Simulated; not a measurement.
Equilibrium volume of Lu by functional

```yaml
crystal:
  lattice:
    - [-1.94997, 1.94997, 1.94997]
    - [1.94997, -1.94997, 1.94997]
    - [1.94997, 1.94997, -1.94997]
  atoms:
    - { symbol: Lu, position: [0.00000, 0.00000, 0.00000] }
```

The structure comes from a relaxation in the same program, started in the bcc type, and has space group Im-3m. Whether it is a known phase or the ground state wasn't checked.

Spin–orbit coupling is left out, though it moves levels of the heavy atoms by tenths of an eV or more.

All-electron LAPW, scalar-relativistic.

Settings: a Γ-centred 15×15×15 k mesh, Fermi–Dirac smearing of 0.08 eV, basis error target 0.5 meV/atom, no spin polarisation.

With PBE, a Birch–Murnaghan fit over five volumes gives V0 = 29.65 Å³/atom, B0 = 42.9 GPa and B0′ = 3.26. At the listed cell (29.66 Å³/atom) the functionals give these pressures:

```
functional  P (GPa)
       PBE    -0.01
       LDA    -5.07
    PBEsol    -2.49
    r²SCAN    -0.12
```

(1) Taking the stiffness at this cell, B = B0 + B0′P = 42.9 GPa, to hold for all functionals, estimate each one's zero-pressure volume for this shape.

Answers

(1) Murnaghan's form from the cell, V0 = V (1 − B0′P/B)^(−1/B0′), gives PBEsol 28.12, r²SCAN 29.57 Å³/atom, against 29.65 for PBE; in length, PBEsol -1.7 %, r²SCAN -0.1 % from PBE. Each functional's own stiffness differs, by 20 to 30 % at times, and the shifts of volume are uncertain by as much. LDA lies too far from zero pressure for this estimate.

Timing: 8 timed runs behind this took 5.7 to 19 s of wall time each (median 7.3 s), on one thread of AMD EPYC 9R45 (Zen 5) or Intel Xeon Platinum 8488C (Sapphire Rapids). Launch command: `dft run input.yaml --threads 1 --pin off --max-ram 2048MiB --backend cpu --events-out ev --progress --plain --runs-dir out`. The hosts were shared, so the times are rough. The program was a development build.
